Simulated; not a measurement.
Method: DFT PBE, scalar-relativistic, plane waves, PAW. All cells share a 420 eV cutoff and Γ-centred k meshes spaced at most about 0.3 Å⁻¹ (about 0.25 or finer for metals, 2π included). No spin polarisation.

All energies are static (0 K, no zero-point motion).

Two relaxed structures of HfMg2C2:

1.

```yaml
crystal:
  lattice:
    - [3.65983, 0.00000, 0.00000]
    - [0.00000, 3.65983, 0.00000]
    - [0.00000, 0.00000, 5.48585]
  atoms:
    - { symbol: Mg, position: [0.00000, 0.00000, 0.00000] }
    - { symbol: Mg, position: [0.50000, 0.50000, 0.00000] }
    - { symbol: Hf, position: [0.50000, 0.50000, 0.50000] }
    - { symbol: C, position: [0.50000, 0.00000, 0.74842] }
    - { symbol: C, position: [0.00000, 0.50000, 0.25158] }
```

2.

```yaml
crystal:
  lattice:
    - [3.42203, 0.00000, 0.00000]
    - [-1.71102, 2.96357, 0.00000]
    - [0.00000, 0.00000, 7.09910]
  atoms:
    - { symbol: Mg, position: [0.33333, 0.66667, 0.82085] }
    - { symbol: Mg, position: [0.66667, 0.33333, 0.17916] }
    - { symbol: Hf, position: [0.00000, 0.00000, 0.50000] }
    - { symbol: C, position: [0.33333, 0.66667, 0.31865] }
    - { symbol: C, position: [0.66667, 0.33333, 0.68135] }
```

Problem. Which form is favoured at zero pressure, and by what margin per atom?

Solution. Cell 2 is lower, by 268 meV/atom. Cell 1 has space group P-4m2 (No. 115), 14.7 Å³/atom and a gap of 0.46 eV on its mesh; cell 2 has space group P-3m1 (No. 164), 14.4 Å³/atom and no gap. Counting C atoms around Hf and Mg (those within 1.25 times the shortest such distance or 1.15 times the sum of covalent radii, 1.27 where that leaves under three), cell 1 has Hf 4, Mg 4 and cell 2 has Hf 6, Mg 3. Both come from invented guesses.

These runs have no spin–orbit coupling, which can matter for Hf. Kohn–Sham gaps at this level usually fall short of measured ones. Cells relaxed within their symmetry can be saddle points.
